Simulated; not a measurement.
An input:

```yaml
crystal:
  lattice:
    - [-1.9761972978, 2.4115454525, 1.7634215896]
    - [2.4115454525, -1.9761972978, 1.7634215896]
    - [3.8726675114, 3.8726675114, -0.9660806469]
  atoms:
    - { symbol: "Y", position: [0.0415338516, 0.9584661484, 0.0] }
    - { symbol: "Y", position: [0.7084661484, 0.2915338516, 0.5] }
hamiltonian:
  xc: r2scan
  pseudopotentials:
    kind: paw
    paw:
      "Y": "pseudopotentials/Y.paw"
basis:
  ecutwfc: 500
  fft_grid_basis: typed
kpoints:
  mp_grid: { grid: [11, 11, 6], shift: [0, 0, 0] }
magnetization:
  spin_polarized: false
scf:
  occupations: { method: fermi_dirac, width: 0.1 }
  lower_state_search: "off"
output:
  stress: true
```

Terminal output

```
Engine: dft, x86_64-unknown-linux-gnu
Pseudopotentials: kind: paw
Pseudopotential: Y, paw, valence charge 11, recommended cutoff 500 eV (meta_gga) 
Functional definition: r2SCAN
  parameter k0 = 0.174
  parameter k1 = 0.065
  parameter a1 = 4.9479
  exchange = r2scan_x(k0 = k0, k1 = k1, a1 = a1)
  correlation = r2scan_c
Crystal: 2 atoms, lattice volume = 61.774 Å³
Basis set: ecut = 500 eV, 1551 PW (Γ), exchange–correlation on 108×108×180 points (64 copies of the dense FFT grid, shifted against one another)
Bands: 15, of which v1, the nominal top of the filled ones, is band 11 counted from 1 (10 counted from 0)
Symmetry: 4 space group operations
Space group: C2/c (ITA 15), of the structure as read, at distance tolerance 4.0e-5 Å
k-points: 204 of 726
Non-local potential: Y, projectors of the file, l = 0: 3, l = 1: 2, l = 2: 2, l = 3: 1
PAW form: soft (Blöchl's): semilocal exchange-correlation on the pseudo side does not see the compensation charge
PAW frozen core: Y, regenerated for the run's functional (the file was generated under x = pbe(κ = 0.804, μ = 0.2195149727645171), c = pbe(β = 0.06672455060314922))
PAW one-centre angular grid: Y, 590 points (default); XC on 160 Gauss nodes
Initial density: superposition of atomic densities (neutral atoms: chi_scale 0, normalization atom), corrected by the library's trained network
Initial wavefunctions: pseudopotential atomic-orbital guess
Functional: x = r2scan, c = r2scan; τ floored in thin density (d = 2e-4 eV/Å³)
SCF iter   1: F=-7719.405580 eV  HF=-7719.349302 eV  |F-HF|=5.63e-2  |Δ(HF+E_count)|=         —  Δρ=5.08e-3  dr2=1.48e-2  dr2_τ=3.90e-3  ethr=1.77e-3  ⟨swp⟩=4.3  Hψ=14398  notcnv=0
SCF iter   2: F=-7719.413891 eV  HF=-7719.413581 eV  |F-HF|=3.10e-4  |Δ(HF+E_count)|=   6.43e-2  Δρ=3.48e-3  dr2=7.22e-3  dr2_τ=1.85e-4  ethr=6.73e-5  ⟨swp⟩=2.0  Hψ=8157  notcnv=0
SCF iter   3: F=-7719.415147 eV  HF=-7719.414990 eV  |F-HF|=1.56e-4  |Δ(HF+E_count)|=   1.41e-3  Δρ=5.38e-4  dr2=1.85e-4  dr2_τ=6.47e-5  ethr=3.28e-5  ⟨swp⟩=2.5  Hψ=5890  notcnv=0
SCF iter   4: F=-7719.415193 eV  HF=-7719.415193 eV  |F-HF|=1.85e-7  |Δ(HF+E_count)|=   2.03e-4  Δρ=2.10e-4  dr2=1.54e-5  dr2_τ=9.27e-7  ethr=8.39e-7  ⟨swp⟩=2.2  Hψ=6051  notcnv=0
SCF iter   5: F=-7719.415196 eV  HF=-7719.415196 eV  |F-HF|=2.09e-7  |Δ(HF+E_count)|=   2.54e-6  Δρ=1.99e-5  dr2=2.24e-7  dr2_τ=7.44e-8  ethr=7.00e-8  ⟨swp⟩=2.0  Hψ=3715  notcnv=0
SCF iter   6: F=-7719.415196 eV  HF=-7719.415196 eV  |F-HF|=2.02e-8  |Δ(HF+E_count)|=   2.34e-7  Δρ=7.73e-6  dr2=4.32e-8  dr2_τ=3.06e-9  ethr=4.55e-10  ⟨swp⟩=4.0  Hψ=10549  notcnv=0
SCF 1 converged in 6 iterations: F = -7719.415196 eV  dr2 = 4.32e-8
SCF converged after 6 iterations
Free energy (F): -7719.415196 eV
Harris-Foulkes:  -7719.415196 eV  (|F-HF|=2.02e-8)
Internal energy: -7719.308602 eV  (E = F + TS)
E sigma→0 (E₀):  -7719.361899 eV
Entropy (-TS):   -0.106593 eV (-53.297 meV/atom)
Fermi energy:    10.080339 eV
--- Per-component energies (eV) ---
  E_band       = -241.793755
  E_kinetic    = 610.613873
  E_local      = -1181.021478  (includes V_loc(G=0)·N_el)
  E_nonlocal   = 100.127193
  E_hartree    = 373.669715
  E_xc         = -335.627887
  E_vxc        = -443.701114  (∫ρ·V_xc dr)
  E_paw        = -5683.474830  (= ΣΔE_a)
  E_vpaw       = -99.437012  (= ΣTr[D̂ρ^β])
  E_aug_tail   = 0.000006  (compensation charges beyond the density's cutoff)
  E_vtau       = 24.284907  (kinetic-family band-sum trace: ∫τ·v_τ [+ j·A + Jᵃ·Aᵃ] dr)
  E_ewald      = -1603.287289
  E_core_change = -0.307907  (= ΣΔE_core)
  E_smearing   = -0.106593  (= −TS)
  E_closure    = -0.000000  (closes the sum)
  Σ components = -7719.415196   (vs F -7719.415196, Δ=0.00e0)
--- Stress (GPa, compression-positive) ---
        3.700708      -0.093773       0.057876
       -0.093773       3.700708       0.057876
        0.057876       0.057876       3.800764
  P = ⅓ Tr σ = 3.7341 GPa (37.341 kbar)
```

Launched by

```sh
dft run input.yaml --threads 1 --pin off --max-ram 3584MiB --backend cpu --events-out ev --progress --plain --runs-dir out
```

On 1 thread of Intel(R) Xeon(R) Platinum 8259CL CPU @ 2.50GHz (Skylake/Cascade Lake) (shared host) this took about 30 s of wall time and 29 s of CPU time.
